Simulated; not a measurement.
The system is WC.

```xyz
2
Lattice="1.6403 -2.1180 0.0000 1.6403 2.1180 0.0000 0.0000 0.0000 4.3094" Properties=species:S:1:pos:R:3 pbc="T T T"
W     1.6403    0.0000    2.1547
C     0.0000    0.0000    0.0000
```

The cell was built by a generator and needn't be a form met in nature.

```yaml
Program: an electronic-structure code
Task: relaxation of cell and atoms
Functional: PBEsol
Dispersion: D4
Potentials_or_basis: built-in PAW
Cutoff: "420 eV (not typed: the program's choice for these potentials)"
k_mesh: 10 × 10 × 6
Occupations: fermi-dirac, width 0.05 eV
Spin: no spin polarisation
```

At the start: volume 14.97 Å³/atom.

How do energy, volume and symmetry change on relaxing?

It ends after 18 steps and the volume is 11.15 Å³/atom (-25.5 %); space group Cmmm (No. 65, to 0.05 Å).

The path:
| step | energy change (eV) | largest force (eV/Å) | volume (Å³) |
| --- | --- | --- | --- |
| 1 | 0.0000 | 0.0000 | 29.94 |
| 2 | -0.8662 | 0.0000 | 27.37 |
| 3 | -1.6750 | 0.0000 | 25.38 |
| 4 | -2.4689 | 0.0000 | 23.87 |
| 5 | -3.1835 | 0.0000 | 22.44 |
| 6 | -3.7530 | 0.0000 | 21.37 |
| 7 | -4.1562 | 0.0000 | 21.43 |
| 8 | -4.2505 | 0.0000 | 21.02 |
| 9 | -4.2930 | 0.0000 | 22.13 |
| 10 | -4.3062 | 0.0000 | 22.25 |
| 11 | -4.3070 | 0.0000 | 22.21 |
| 12 | -4.3071 | 0.0000 | 22.19 |
| 13 | -4.3071 | 0.0000 | 22.20 |
| 14 | -4.3175 | 0.0000 | 22.20 |
| 15 | -4.3181 | 0.0000 | 22.29 |
| 16 | -4.3181 | 0.0000 | 22.31 |
| 17 | -4.3181 | 0.0000 | 22.31 |
| 18 | -4.3183 | 0.0000 | 22.31 |

Final structure:
```cif
data_structure
_symmetry_space_group_name_H-M 'P 1'
_symmetry_Int_Tables_number 1
_cell_length_a 2.9331
_cell_length_b 2.9331
_cell_length_c 2.9922
_cell_angle_alpha 90.000
_cell_angle_beta 90.000
_cell_angle_gamma 119.940
_cell_volume 22.31
loop_
_atom_site_label
_atom_site_type_symbol
_atom_site_fract_x
_atom_site_fract_y
_atom_site_fract_z
_atom_site_occupancy
W1 W 0.50000 0.50000 0.50000 1
C1 C 0.00000 0.00000 0.00000 1
```

Caveat: the volume moved by over 15 %; the plane-wave basis is chosen anew once the cell has moved, so the energies of steps on either side of that aren't comparable; pairwise dispersion overbinds metals, which lowers pressure and volume; the PAW data sets come from PBE, with cores solved anew for the run's functional, which leaves a small shift of forces and pressure.

The PBEsol+D4 cell relaxation behind this (2 atoms in its input) took 33 s of wall time on 2 threads of Arm Neoverse V1, with a peak memory of 0.34 GiB. Command: `dft run input.yaml --threads 2 --pin off --max-ram 5632MiB --backend cpu --events-out ev --progress --plain --runs-dir out`. The host was shared, and the program was a development build.
